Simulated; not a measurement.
## Structures of Li₃Os: which is lowest?

Plane-wave DFT with scalar-relativistic PAW potentials, cutoff 500 eV, Γ-centred meshes chosen by cell and gap, Gaussian smearing with energies taken to zero width. Every cell was relaxed (cell and atoms) in a run of its own, within the symmetry of its start. Functional: r2SCAN.

Relaxed structures (starts from databases or built by putting these elements on another compound's sites):
A. Pm-3m, 4 atoms in the computed cell, a = 3.708 Å; sites (symmetry × multiplicity) Li 4/mm.m × 3, Os m-3m × 1; start: built
B. Pm-3n, 8 atoms in the computed cell, a = 4.741 Å; sites (symmetry × multiplicity) Li -4m.2 × 6, Os m-3. × 2; start: built

Problem. Rank them by energy. Could pressure change the order?

Solution.
| structure | group | E − E(lowest) (meV/atom) | V (Å³/atom) | gap on mesh (eV) |
| --- | --- | --- | --- | --- |
| A | Pm-3m | 0.0 | 12.75 | 0.00 |
| B | Pm-3n | 131 | 13.32 | 0.00 |

A is lowest, 131 meV/atom under B. The lowest is also the densest of these, so pressure wouldn't bring one of the others in at first order. Other structures may lie lower than all of these, and vibrations aren't counted.

Spin-orbit coupling is left out, which matters for the bands of heavy elements.

Run times: of two timed runs behind this (r2SCAN cell relaxation; inputs of 4 to 8 atoms), the shorter needed 32 s of wall time and the longer 63 s, on one thread of Intel Xeon Platinum 8488C (Sapphire Rapids). Launch command: `dft run input.yaml --threads 1 --pin off --max-ram 2560MiB --backend cpu --events-out ev --progress --plain --runs-dir out`. The hosts were shared, and the program was a development build.
